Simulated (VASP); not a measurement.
System: AuIO (dumbbells prototype, strained and with displaced atoms), 3 atoms in the cell.

The calculation used VASP 6.6.1, PBE with spin–orbit coupling, plane waves, standard recommended PAW potentials.

Cutoff 520 eV; potentials I Au O; PREC = Accurate; k-mesh 2×2×2 shifted by (0.5, 0.5, 0.5) steps; Fermi–Dirac smearing of 0.15 eV.

```xyz
3
Lattice="-3.4091 0.0175 3.5802 -0.1462 3.3209 3.4515 -3.4754 3.5159 -0.0488" Properties=species:S:1:pos:R:3:forces:R:3 pbc="T T T" pressure_GPa=-2.15
I    -4.7123    3.9801    4.1903    0.2238   -0.1481   -0.1835
Au   -7.6938    6.8073    7.2863    0.4415   -0.3768    0.1375
O    -8.9190    7.9694    8.2272   -0.6653    0.5249    0.0461
```

Forces are in eV/Å.

* Largest force: 0.849 eV/Å on O3
* Free energy TOTEN: -8.3737 eV
* Energy (σ→0): -8.2090 eV
* Smearing term TS: 109.8 meV/atom
* Valence electrons: 24
* Irreducible k-points: 8

VASP prints the stress at a fixed plane-wave basis, so it holds the Pulay stress of this cutoff.

The k-mesh is coarse, so these values belong to this mesh and can lie far from the converged ones. The elements were drawn onto a prototype; most such cells aren't known phases.

Time and hardware: the VASP run behind this (3 atoms in its input) took 3 min of wall time on one MPI rank (processor not recorded). The command was `vasp_ncl`. The host was shared, so the time is rough.
